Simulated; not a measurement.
The system is HgS.

```
CELL_PARAMETERS angstrom
3.71869 0.00000 0.00000
0.00000 3.71869 0.00000
0.00000 0.00000 3.71869
ATOMIC_POSITIONS crystal
Hg 0.00000 0.00000 0.00000
S 0.50000 0.50000 0.50000
```

The cell was built by a generator and needn't be a form met in nature.

* Program: an electronic-structure code
* Task: relaxation of cell and atoms
* Functional: HF
* Potentials or basis: built-in PAW
* Cutoff: 420 eV (not typed: the program's choice for these potentials)
* k mesh: 4 × 4 × 4
* Occupations: fermi-dirac, width 0.05 eV
* Spin: no spin polarisation

At the start: volume 25.71 Å³/atom.

Task: How do energy, volume and symmetry change on relaxing?

Result: It ends after 7 steps and the volume is 21.87 Å³/atom (-15.0 %); space group Pm-3m (No. 221, to 0.05 Å).

The path:
```tsv
step	energy change (eV)	largest force (eV/Å)	volume (Å³)
1	0.0000	0.0000	51.42
2	-0.2479	0.0000	44.26
3	-0.2507	0.0000	43.67
4	-0.2503	0.0000	43.82
5	-0.2295	0.0000	43.82
6	-0.2298	0.0000	43.73
7	-0.2296	0.0000	43.73
```

Final structure:
```cif
data_structure
_symmetry_space_group_name_H-M 'P 1'
_symmetry_Int_Tables_number 1
_cell_length_a 3.5232
_cell_length_b 3.5232
_cell_length_c 3.5232
_cell_angle_alpha 90.000
_cell_angle_beta 90.000
_cell_angle_gamma 90.000
_cell_volume 43.73
loop_
_atom_site_label
_atom_site_type_symbol
_atom_site_fract_x
_atom_site_fract_y
_atom_site_fract_z
_atom_site_occupancy
Hg1 Hg 0.00000 0.00000 0.00000 1
S1 S 0.50000 0.50000 0.50000 1
```

Caveat: the k mesh is coarse (spacing up to 0.42 Å⁻¹), so the values aren't converged, least of all with exact exchange; the plane-wave basis is chosen anew once the cell has moved, so the energies of steps on either side of that aren't comparable; the pressure holds a Pulay correction of +0.5 GPa for the finite cutoff; the PAW data sets come from PBE, with cores solved anew for the run's functional, which leaves a small shift of forces and pressure.

Timing: the HF cell relaxation behind this (2 atoms in its input) needed 48 s on one NVIDIA H100 GPU, with 2 threads of AMD EPYC 7R13 (Zen 3). The host was shared, so the time is rough. The program was a development build.
